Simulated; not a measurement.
MgF2, MgBr2, MgI2: one prototype (2H monolayer), with F, Br, I on the same site. Each was relaxed with r2SCAN in a plane-wave code, and the gaps are read on those cells (d direct, i indirect). Computed values alone, no measurements; non-magnetic cells, some hypothetical.

```csv
compound,a (Å),"gap, PBE (eV)","gap, r2SCAN (eV)","gap, HSE06 (eV)"
MgF2,2.937,6.06 i (K → Γ),6.96 i (K → Γ),8.27 i (K → Γ)
MgBr2,3.747,3.82 d (Γ),4.59 d (Γ),4.94 d (Γ)
```

Task: Fill in the row for MgI2.

Result:
```tsv
compound	a (Å)	gap, PBE (eV)	gap, r2SCAN (eV)	gap, HSE06 (eV)
MgI2	4.086	2.98 i (Γ → M)	3.56 i (Γ → M)	3.88 i (Γ → M)
```
Mg has 6 I at 2.99 Å; I has 3 Mg at 2.99 Å.

No spin-orbit coupling is included; it can move band edges with weight on the heavy atoms by tenths of an eV.

The meshes of the hybrids are coarse, so their gaps aren't converged to the digits shown.

Run times: 15 timed runs behind this (inputs of 3 atoms) took 5.3 to 83 s of wall time each (median 17 s), on 2 threads of AMD EPYC 7R13 (Zen 3), plus one NVIDIA H100 GPU for 9 of the runs. The hosts were shared, and the program was a development build.
